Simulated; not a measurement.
# Thickness series of a TaN/SiC/MgB2 junction, part 4 of 6

Aim: the conductance of TaN/SiC/MgB2 junctions as the barrier thickens. The lower electrode is TaN rock salt(111), the upper one MgB2 AlB2(0001); the barrier is SiC wurtzite(0001) (whole bilayers). In the first transport cell, after relaxation, the nearest pair of electrode and barrier is Ta–C at 2.13 Å, along the normal, at the lower face and Mg–Si at 2.95 Å, at a slant, at the upper one. All share a net of side 3.108 Å, which strains the lower electrode by -0.6 %, the upper one by +1.2 % and the barrier by +0.6 %, against typed lattice constants near PBE's. The first steps treat the bulk electrodes alone.

PBE DFT, plane waves, PAW files (the session's first sound run).

So far, transmission at the Fermi level (a spin, zone mean): step 5 (transmission over a wide range of energy) 0.0316. Also channels of the lower lead: step 5 1.88.

### Step 6. Conductance on a fine mesh, atomic planes in the barrier 4, gap between the electrodes 7.63 Å

Level of this step: PBE DFT, plane waves, PAW files; ballistic transmission by layer matching between semi-infinite leads.

System of this step: TaN/SiC/MgB2. The cell holds 41 atoms: 8 Ta, 7 N, 2 C, 2 Si, 8 Mg and 14 B. Its edges and angles: a = 3.108 Å, b = 3.108 Å, c = 64.253 Å, α = 90.0°, β = 90.0°, γ = 120.0°. Regions: left electrode, 15 atoms (8 Ta and 7 N); barrier, 4 atoms (2 C and 2 Si); right electrode, 22 atoms (8 Mg and 14 B). Vacuum lies along c.

The conductance needs T(E) within ten thermal energies of the Fermi level, on steps under 1.5 kT, and a finer mesh (30×30), since the current can rest on few wavevectors.

input.yaml reads:

```yaml
crystal:
  lattice:
    - [3.108, 0.0, 0.0]
    - [-1.554, 2.691606955, 0.0]
    - [0.0, 0.0, 64.2532576859]
  atoms:
    - { symbol: Ta, position: [0.33333333, 0.66666667, 0.1089438925] }
    - { symbol: "N", position: [0.66666667, 0.33333333, 0.1289031537] }
    - { symbol: Ta, position: [0.0, 0.0, 0.1488624148] }
    - { symbol: "N", position: [0.33333333, 0.66666667, 0.168821676] }
    - { symbol: Ta, position: [0.66666667, 0.33333333, 0.1887809371] }
    - { symbol: "N", position: [0.0, 0.0, 0.2087401982] }
    - { symbol: Ta, position: [0.33333333, 0.66666667, 0.2286994594] }
    - { symbol: "N", position: [0.66666667, 0.33333333, 0.2486587205] }
    - { symbol: Ta, position: [0.0, 0.0, 0.2686179817] }
    - { symbol: "N", position: [0.33333333, 0.66666667, 0.2885772428] }
    - { symbol: Ta, position: [0.66666667, 0.33333333, 0.3085365039] }
    - { symbol: "N", position: [0.0, 0.0, 0.3284957651] }
    - { symbol: Ta, position: [0.33333333, 0.66666667, 0.3484550262] }
    - { symbol: "N", position: [0.66666667, 0.33333333, 0.3684142874] }
    - { symbol: Ta, position: [0.0, 0.0, 0.3893481584] }
    - { symbol: C, position: [0.0, 0.0, 0.4224798393] }
    - { symbol: Si, position: [0.33333333, 0.66666667, 0.4315954408] }
    - { symbol: C, position: [0.33333333, 0.66666667, 0.46160434] }
    - { symbol: Si, position: [0.0, 0.0, 0.4717760881] }
    - { symbol: Mg, position: [0.33333333, 0.66666667, 0.5081466135] }
    - { symbol: B, position: [0.66666667, 0.33333333, 0.5358476346] }
    - { symbol: B, position: [0.0, 0.0, 0.5358476346] }
    - { symbol: Mg, position: [0.33333333, 0.66666667, 0.5631713633] }
    - { symbol: B, position: [0.66666667, 0.33333333, 0.590495092] }
    - { symbol: B, position: [0.0, 0.0, 0.590495092] }
    - { symbol: Mg, position: [0.33333333, 0.66666667, 0.6178188207] }
    - { symbol: B, position: [0.66666667, 0.33333333, 0.6451425494] }
    - { symbol: B, position: [0.0, 0.0, 0.6451425494] }
    - { symbol: Mg, position: [0.33333333, 0.66666667, 0.672466278] }
    - { symbol: B, position: [0.66666667, 0.33333333, 0.6997900067] }
    - { symbol: B, position: [0.0, 0.0, 0.6997900067] }
    - { symbol: Mg, position: [0.33333333, 0.66666667, 0.7271137354] }
    - { symbol: B, position: [0.66666667, 0.33333333, 0.7544374641] }
    - { symbol: B, position: [0.0, 0.0, 0.7544374641] }
    - { symbol: Mg, position: [0.33333333, 0.66666667, 0.7817611928] }
    - { symbol: B, position: [0.66666667, 0.33333333, 0.8090849214] }
    - { symbol: B, position: [0.0, 0.0, 0.8090849214] }
    - { symbol: Mg, position: [0.33333333, 0.66666667, 0.8364086501] }
    - { symbol: B, position: [0.66666667, 0.33333333, 0.8637323788] }
    - { symbol: B, position: [0.0, 0.0, 0.8637323788] }
    - { symbol: Mg, position: [0.33333333, 0.66666667, 0.8910561075] }
kpoints:
  mp_grid: { grid: [12, 12, 1] }
scf:
  occupations: { method: fermi_dirac, width: 0.1 }
  max_iter: 150
hamiltonian:
  xc: pbe
output:
  transmission:
    kmesh: [30, 30]
    e_range: [-0.26, 0.27]
    de: 0.0375
    leads: [[6, 8], [29, 32]]
```

Command:

```bash
$ dft run input.yaml --threads 4 --pin off --max-ram 10240MiB --backend cpu --events-out ev --progress --plain --runs-dir out
```

Numbers of over 12 decimals in the logs are rounded to 6 here.

The program printed:

```text
[...]
Crystal: 41 atoms, lattice volume = 537.512 Å³
Basis set: ecut = 420 eV, 10451 PW (Γ)
Bands: 180, of which v1, the nominal top of the filled ones, is band 139 counted from 1 (138 counted from 0)
Symmetry: 6 space group operations
[...]
k-points: 19 of 144 (time reversal used)
[...]
SCF iter   1: F=—  HF=-101507.358839 eV  |F-HF|=—  |Δ(HF+E_count)|=         —  Δρ=2.01e-2  dr2=1.20e3  ethr=1.77e-3  ⟨swp⟩=7.5  Hψ=16278  notcnv=0  defer=137
[...]
SCF iter   8: F=-101505.168258 eV  HF=-101505.168258 eV  |F-HF|=2.80e-8  |Δ(HF+E_count)|=   4.00e-9  Δρ=1.92e-6  dr2=5.81e-8  ethr=3.61e-11  ⟨swp⟩=14.6  Hψ=16714  notcnv=0
SCF 1 converged in 8 iterations: F = -101505.168258 eV  dr2 = 5.81e-8
[...]
transmission: 423 of 4186 steps passed
transmission: 841 of 4186 steps passed
[...]
transmission: 4186 of 4186 steps passed
SCF converged after 8 iterations
Free energy (F): -101505.168258 eV
[...]
Internal energy: -101504.728889 eV  (E = F + TS)
E sigma→0 (E₀):  -101504.948573 eV
Entropy (-TS):   -0.439369 eV (-10.716 meV/atom)
Fermi energy:    10.313593 eV
[...]
--- Band table (eV; the first three rows and the last of 19) ---
  k-point 0: bands = [... 135 lower, 10.6739, 10.6739, 10.7312, 10.7312, 10.8020, 10.8020, 10.8493, 10.8493, ... 37 higher]
  k-point 1: bands = [... 135 lower, 10.3620, 10.3934, 10.4018, 10.4492, 10.4593, 10.4658, 10.5178, 10.6038, ... 37 higher]
  k-point 2: bands = [... 135 lower, 9.8293, 9.8941, 9.9757, 10.0432, 10.0839, 10.0882, 10.1509, 10.3288, ... 37 higher]
  k-point 18: bands = [... 135 lower, 9.8722, 10.0579, 10.0669, 10.1067, 10.3849, 10.4796, 10.6695, 10.8393, ... 37 higher]
--- Transmission ---
  basis      : 73 plane waves across, 46 finite elements along
  points     : 91, standing for a mesh of 30 x 30
  filling    : by the input's occupations and mesh, since the crystals that have channels conduct as metals do. If one of these is a semiconductor, that mesh has misplaced its level
[...]
filled         : 20.9 meV under the level at which it is neutral
    channels       : 1.806667e0 a spin
    conductance    : 1.6780e15 S/m² at 300 K; may be off by some 0.0 % by where its bands' edges are placed, 3.5 % from the k-mesh, 0.0 % from the distance to neutral
    slowest decay  : 0.0295 /Å at (0.3333, 0.3333)
[...]
filled         : 16.7 meV under the level at which it is neutral
    channels       : 7.844444e-1 a spin
[...]
slowest decay  : 0.0787 /Å at (0.3000, 0.1667)
  junction   : crystal 0 to crystal 1, 17.13 to 42.91 Å
    transmission   : 9.792173e-2 a spin
    conductance    : 9.0319e13 S/m² at 300 K (7.9565e13 on every other point, 9.0983e13 on every other energy)
    error estimate : 0.7 % from the energy spacing and 0.1 % from band edges of the leads and from resonances (wavevectors taken as independent; lower de), 16.3 % from the k-mesh, 14.5 % from the steps of its leads' Hamiltonians or their offsets (lay more layers), 1.5 % from the distance to neutral
    resistance     : 1.0094e-2 Ω µm² beyond half of each lead's own
```

Elapsed: 2.8 min, on 4 threads of Arm Neoverse V2, shared host; peak memory 2.9 GiB.

Numbers from this step:

| Property | Result |
| --- | --- |
| free energy | -101505.1683 eV |
| Fermi energy | 10.31 eV |
| transmission at the Fermi level (a spin, zone mean) | 0.09792 |
| channels of the lower lead | 1.807 |
| channels of the upper lead | 0.7844 |
| potential step in the lower lead | 12.2 meV |
| ballistic conductance of the lower lead | 1.68e15 S/m² |
| potential step in the upper lead | 16.3 meV |
| ballistic conductance of the upper lead | 7.35e14 S/m² |
| junction conductance | 9.03e13 S/m² |
| error estimates by source, in the log's order | 0.7, 0.1, 16.3, 14.5, 1.5 % |
| resistance-area product beyond the leads | 0.01009 Ω um² |

One spin. The transmission, zone mean by energy, zero at the Fermi level:

```
energy (eV)  transmission, zone mean
     -0.260                    0.123
     -0.223                    0.120
     -0.185                    0.108
     -0.147                   0.0961
     -0.110                   0.0948
     -0.072                   0.0883
     -0.035                   0.0971
      0.003                   0.0979
      0.040                   0.0988
      0.077                    0.104
      0.115                    0.107
      0.152                    0.113
      0.190                    0.112
      0.228                    0.106
      0.265                    0.112
```

One spin. Table of open channels, zone mean by energy, zero at the Fermi level:

```
energy (eV)  lower lead  upper lead
     -0.260        1.82       0.831
     -0.223        1.81       0.838
     -0.185        1.82       0.824
     -0.147        1.83       0.818
     -0.110        1.83       0.764
     -0.072        1.83       0.751
     -0.035        1.81       0.804
      0.003        1.81       0.784
      0.040        1.81       0.804
      0.077        1.81       0.784
      0.115        1.87       0.784
      0.152        1.84       0.744
      0.190        1.82       0.738
      0.228        1.82       0.724
      0.265        1.84       0.738
```

Transmission over k1 and k2. At 0.0025 eV from the Fermi level; zeros and values more than six decades under the largest are shown at that floor.

log10 of the mean of each cell; the least values stand at a floor. Values, 12 rows by 16 columns:
```
-1.3 -1.3 -1.1 -1.9 -6.0 -2.0 -1.2 -1.3 -1.4 -1.3 -0.6 -0.3 -0.6 -0.4 -0.4 -1.2
-0.5 -1.5 -2.9 -6.0 -6.0 -6.0 -6.0 -6.0 -2.0 -1.3 -0.4 -0.2 -0.8 -1.0 -0.6 -0.3
-0.8 -6.0 -6.0 -6.0 -6.0 -6.0 -6.0 -6.0 -6.0 -6.0 -6.0 -0.8 -0.7 -0.8 -0.8 -0.6
-0.6 -6.0 -6.0 -6.0 -6.0 -6.0 -6.0 -6.0 -6.0 -6.0 -6.0 -6.0 -1.1 -0.3 -0.3 -0.2
-0.7 -1.8 -6.0 -6.0 -6.0 -5.1 -4.3 -4.2 -4.3 -4.9 -6.0 -6.0 -6.0 -1.2 -0.8 -1.2
-1.4 -1.4 -2.6 -6.0 -6.0 -5.1 -4.3 -4.2 -4.6 -4.1 -5.1 -6.0 -6.0 -2.7 -1.4 -1.4
-1.4 -1.3 -1.4 -6.0 -6.0 -6.0 -4.8 -4.4 -4.3 -4.2 -4.3 -6.0 -6.0 -6.0 -2.5 -1.2
-0.3 -0.8 -0.3 -1.1 -6.0 -6.0 -6.0 -5.2 -4.7 -4.4 -4.8 -6.0 -6.0 -6.0 -6.0 -1.3
-0.4 -0.4 -0.4 -0.5 -1.2 -6.0 -6.0 -6.0 -6.0 -6.0 -6.0 -6.0 -6.0 -6.0 -6.0 -6.0
-0.3 -0.6 -1.0 -0.9 -0.5 -0.5 -1.6 -6.0 -6.0 -6.0 -6.0 -6.0 -6.0 -6.0 -6.0 -1.4
-0.5 -0.4 -0.6 -0.8 -0.5 -0.3 -0.8 -1.3 -1.7 -2.0 -6.0 -6.0 -6.0 -2.7 -1.6 -1.1
-1.5 -1.1 -0.2 -0.4 -0.5 -0.2 -0.9 -1.4 -1.4 -1.1 -0.6 -0.7 -0.9 -0.5 -0.8 -1.4
```
Columns: k1 (b1) from -0.5 to 0.467; rows upwards: k2 (b2) from -0.5 to 0.467.

G = 9.0e13 S/m² (1/G = 0.0111 Ω µm²). The largest error estimate is 16 %, from the mesh across the current. In the worse lead the potential repeats within 16 meV, which the program lets pass, though it still puts 14 % of error on the junction's conductance through them. By hand, Landauer's formula with T at one energy: G = (e²/h) ΣT / A = 3.874e-5 S × 0.196 / 8.366 Å² = 9.1e13 S/m², with T summed over both spins. The printed value averages T over the Fermi window and is 1.00 times this.

### Step 7. Conductance, 45 atoms

System of this step: TaN/SiC/MgB2. The cell holds 45 atoms: 8 Ta, 7 N, 4 C, 4 Si, 8 Mg and 14 B. Cell: a = 3.108 Å, b = 3.108 Å, c = 69.318 Å, α = 90.0°, β = 90.0°, γ = 120.0°. Regions: left electrode, 15 atoms (8 Ta and 7 N); barrier, 8 atoms (4 C and 4 Si); right electrode, 22 atoms (8 Mg and 14 B). Vacuum lies along c.

Barrier layers are added or taken out in the middle, and the relaxed faces stay.

input.yaml reads:

```yaml
crystal:
  lattice:
    - [3.108, 0.0, 0.0]
    - [-1.554, 2.691606955, 0.0]
    - [0.0, 0.0, 69.3181593303]
  atoms:
    - { symbol: Ta, position: [0.33333333, 0.66666667, 0.1009836393] }
    - { symbol: "N", position: [0.66666667, 0.33333333, 0.119484528] }
    - { symbol: Ta, position: [0.0, 0.0, 0.1379854167] }
    - { symbol: "N", position: [0.33333333, 0.66666667, 0.1564863054] }
    - { symbol: Ta, position: [0.66666667, 0.33333333, 0.174987194] }
    - { symbol: "N", position: [0.0, 0.0, 0.1934880827] }
    - { symbol: Ta, position: [0.33333333, 0.66666667, 0.2119889714] }
    - { symbol: "N", position: [0.66666667, 0.33333333, 0.2304898601] }
    - { symbol: Ta, position: [0.0, 0.0, 0.2489907488] }
    - { symbol: "N", position: [0.33333333, 0.66666667, 0.2674916374] }
    - { symbol: Ta, position: [0.66666667, 0.33333333, 0.2859925261] }
    - { symbol: "N", position: [0.0, 0.0, 0.3044934148] }
    - { symbol: Ta, position: [0.33333333, 0.66666667, 0.3229943035] }
    - { symbol: "N", position: [0.66666667, 0.33333333, 0.3414951922] }
    - { symbol: Ta, position: [0.0, 0.0, 0.3608994785] }
    - { symbol: C, position: [0.0, 0.0, 0.3916103117] }
    - { symbol: Si, position: [0.33333333, 0.66666667, 0.4000598594] }
    - { symbol: C, position: [0.33333333, 0.66666667, 0.4278760846] }
    - { symbol: Si, position: [0.0, 0.0, 0.4367461506] }
    - { symbol: C, position: [0.0, 0.0, 0.4643771517] }
    - { symbol: Si, position: [0.33333333, 0.66666667, 0.4733096063] }
    - { symbol: C, position: [0.33333333, 0.66666667, 0.5009435419] }
    - { symbol: Si, position: [0.0, 0.0, 0.5103720662] }
    - { symbol: Mg, position: [0.33333333, 0.66666667, 0.5440850898] }
    - { symbol: B, position: [0.66666667, 0.33333333, 0.5697620678] }
    - { symbol: B, position: [0.0, 0.0, 0.5697620678] }
    - { symbol: Mg, position: [0.33333333, 0.66666667, 0.5950893211] }
    - { symbol: B, position: [0.66666667, 0.33333333, 0.6204165744] }
    - { symbol: B, position: [0.0, 0.0, 0.6204165744] }
    - { symbol: Mg, position: [0.33333333, 0.66666667, 0.6457438277] }
    - { symbol: B, position: [0.66666667, 0.33333333, 0.671071081] }
    - { symbol: B, position: [0.0, 0.0, 0.671071081] }
    - { symbol: Mg, position: [0.33333333, 0.66666667, 0.6963983343] }
    - { symbol: B, position: [0.66666667, 0.33333333, 0.7217255876] }
    - { symbol: B, position: [0.0, 0.0, 0.7217255876] }
    - { symbol: Mg, position: [0.33333333, 0.66666667, 0.7470528409] }
    - { symbol: B, position: [0.66666667, 0.33333333, 0.7723800942] }
    - { symbol: B, position: [0.0, 0.0, 0.7723800942] }
    - { symbol: Mg, position: [0.33333333, 0.66666667, 0.7977073475] }
    - { symbol: B, position: [0.66666667, 0.33333333, 0.8230346008] }
    - { symbol: B, position: [0.0, 0.0, 0.8230346008] }
    - { symbol: Mg, position: [0.33333333, 0.66666667, 0.8483618541] }
    - { symbol: B, position: [0.66666667, 0.33333333, 0.8736891074] }
    - { symbol: B, position: [0.0, 0.0, 0.8736891074] }
    - { symbol: Mg, position: [0.33333333, 0.66666667, 0.8990163607] }
kpoints:
  mp_grid: { grid: [12, 12, 1] }
scf:
  occupations: { method: fermi_dirac, width: 0.1 }
  max_iter: 150
hamiltonian:
  xc: pbe
output:
  transmission:
    kmesh: [30, 30]
    e_range: [-0.26, 0.27]
    de: 0.0375
    leads: [[6, 8], [33, 36]]
```

The program printed:

```text
[...]
Crystal: 45 atoms, lattice volume = 579.882 Å³
Basis set: ecut = 420 eV, 11247 PW (Γ)
Bands: 192, of which v1, the nominal top of the filled ones, is band 147 counted from 1 (146 counted from 0)
Symmetry: 6 space group operations
[...]
k-points: 19 of 144 (time reversal used)
[...]
SCF iter   1: F=—  HF=-103281.616958 eV  |F-HF|=—  |Δ(HF+E_count)|=         —  Δρ=1.92e-2  dr2=1.34e3  ethr=1.77e-3  ⟨swp⟩=7.4  Hψ=17364  notcnv=0  defer=185
[...]
SCF iter  10: F=-103279.384208 eV  HF=-103279.384208 eV  |F-HF|=5.30e-9  |Δ(HF+E_count)|=   1.18e-8  Δρ=6.18e-7  dr2=7.78e-9  ethr=3.41e-11  ⟨swp⟩=16.6  Hψ=14294  notcnv=0
SCF 1 converged in 10 iterations: F = -103279.384208 eV  dr2 = 7.78e-9
[...]
transmission: 477 of 4732 steps passed
transmission: 947 of 4732 steps passed
[...]
transmission: 4732 of 4732 steps passed
SCF converged after 10 iterations
Free energy (F): -103279.384208 eV
[...]
Internal energy: -103278.935977 eV  (E = F + TS)
E sigma→0 (E₀):  -103279.160092 eV
Entropy (-TS):   -0.448230 eV (-9.961 meV/atom)
Fermi energy:    10.259006 eV
[...]
--- Band table (eV; the first three rows and the last of 19) ---
  k-point 0: bands = [... 143 lower, 10.6194, 10.6194, 10.6801, 10.6801, 10.7526, 10.7526, 10.7955, 10.7955, ... 41 higher]
  k-point 1: bands = [... 143 lower, 10.3070, 10.3388, 10.3495, 10.3980, 10.4040, 10.4124, 10.4685, 10.5526, ... 41 higher]
  k-point 2: bands = [... 143 lower, 9.7781, 9.8450, 9.9245, 9.9909, 10.0295, 10.0329, 10.0972, 10.2757, ... 41 higher]
  k-point 18: bands = [... 143 lower, 9.8245, 10.0121, 10.0168, 10.0498, 10.3448, 10.4212, 10.6239, 10.7908, ... 41 higher]
--- Transmission ---
  basis      : 73 plane waves across, 52 finite elements along
  points     : 91, standing for a mesh of 30 x 30
[...]
filled         : 19.5 meV under the level at which it is neutral
    channels       : 1.806667e0 a spin
[...]
slowest decay  : 0.0298 /Å at (0.3333, 0.3333)
[...]
filled         : 14.6 meV under the level at which it is neutral
    channels       : 7.844444e-1 a spin
[...]
slowest decay  : 0.0793 /Å at (0.3000, 0.1667)
  junction   : crystal 0 to crystal 1, 17.13 to 47.97 Å
    transmission   : 3.441997e-2 a spin
[...]
resistance     : 3.2126e-2 Ω µm² beyond half of each lead's own
```

The job ended after 3.3 min (4 threads; peak memory 3.3 GiB).

Numbers from this step:

```yaml
free_energy: -103279.3842 eV
fermi_energy: 10.26 eV
transmission_at_the_fermi_level_a_spin_zone_mean: 0.03442
potential_step_in_the_lower_lead: 13.1 meV
potential_step_in_the_upper_lead: 18.2 meV
ballistic_conductance_of_the_upper_lead: 7.36e14 S/m²
junction_conductance: 3.02e13 S/m²
error_estimates_by_source_in_the_log_s_order: 3.7, 0.1, 37.3, 30.6, 0.3 %
resistance_area_product_beyond_the_leads: 0.03213 Ω um²
```

One spin. Table of transmission, zone mean by energy, zero at the Fermi level:

```
energy (eV)  transmission, zone mean
     -0.260                   0.0411
     -0.223                   0.0427
     -0.185                   0.0402
     -0.147                   0.0286
     -0.110                   0.0308
     -0.072                   0.0258
     -0.035                   0.0331
      0.003                   0.0344
      0.040                   0.0331
      0.077                   0.0293
      0.115                   0.0353
      0.152                   0.0299
      0.190                   0.0394
      0.228                   0.0434
      0.265                   0.0371
```

One spin. Open channels, zone mean against energy, zero at the Fermi level:

```
energy (eV)  lower lead  upper lead
     -0.260        1.82       0.831
     -0.223        1.81       0.831
     -0.185        1.82       0.824
     -0.147        1.82       0.818
     -0.110        1.83       0.764
     -0.072        1.83       0.764
     -0.035         1.8       0.804
      0.003        1.81       0.784
      0.040        1.81       0.804
      0.077        1.81       0.784
      0.115        1.87       0.784
      0.152        1.84       0.744
      0.190        1.83       0.738
      0.228        1.82       0.724
      0.265        1.84       0.738
```

Transmission over k1 and k2. At 0.0025 eV from the Fermi level; zeros and values more than six decades under the largest are shown at that floor.

log10 of the mean of each cell; the least values stand at a floor. Values, 12 rows by 16 columns:
```
-1.7 -1.7 -1.5 -2.8 -6.1 -3.0 -1.7 -1.7 -1.8 -1.8 -1.1 -0.7 -1.4 -1.1 -0.7 -1.8
-0.8 -1.9 -3.4 -6.1 -6.1 -6.1 -6.1 -6.1 -2.5 -1.6 -0.7 -0.7 -1.7 -2.1 -0.9 -0.8
-1.4 -6.1 -6.1 -6.1 -6.1 -6.1 -6.1 -6.1 -6.1 -6.1 -6.1 -1.5 -1.3 -1.6 -1.8 -1.3
-1.1 -6.1 -6.1 -6.1 -6.1 -6.1 -6.1 -6.1 -6.1 -6.1 -6.1 -6.1 -1.8 -0.9 -0.5 -0.8
-0.9 -2.2 -6.1 -6.1 -6.1 -5.7 -4.9 -4.8 -5.1 -5.4 -6.1 -6.1 -6.1 -1.5 -1.0 -1.8
-1.8 -1.9 -3.1 -6.1 -6.1 -5.7 -5.0 -5.0 -5.3 -4.8 -5.9 -6.1 -6.1 -3.2 -1.9 -1.8
-1.9 -1.7 -1.8 -6.1 -6.1 -6.1 -5.3 -5.0 -5.1 -5.0 -4.9 -6.1 -6.1 -6.1 -3.0 -1.5
-0.6 -1.3 -0.6 -1.6 -6.1 -6.1 -6.1 -5.7 -5.3 -4.9 -5.5 -6.1 -6.1 -6.1 -6.1 -1.9
-1.2 -0.7 -1.0 -1.3 -1.8 -6.1 -6.1 -6.1 -6.1 -6.1 -6.1 -6.1 -6.1 -6.1 -6.1 -6.1
-1.0 -1.5 -2.1 -1.7 -1.3 -1.1 -2.5 -6.1 -6.1 -6.1 -6.1 -6.1 -6.1 -6.1 -6.1 -2.4
-0.7 -0.7 -1.1 -1.8 -1.0 -0.5 -1.0 -1.7 -2.2 -2.6 -6.1 -6.1 -6.1 -3.2 -2.1 -1.4
-2.0 -1.7 -0.6 -1.1 -1.2 -0.7 -1.1 -1.9 -1.8 -1.5 -0.9 -1.3 -1.6 -1.0 -1.0 -1.8
```
Columns: k1 (b1) from -0.5 to 0.467; rows upwards: k2 (b2) from -0.5 to 0.467.

G = 3.0e13 S/m² (1/G = 0.0331 Ω µm²), 0.33 times the step before of this kind. The largest error estimate is 37 %, from the mesh across the current. In the worse lead the potential repeats within 18 meV, which the program lets pass, though it still puts 31 % of error on the junction's conductance through them.

(Part 4 of 6 ends here.)

[Logs are printed without paths, hosts, clocks, repeated set-up lines and the standing remarks that a program may print on its own settings, such as how far it seeks lower states.]

[Hosts, paths, dates, database ids (printed as entryN), source tags and the programs' standing remarks are cut or masked in the printed files.]
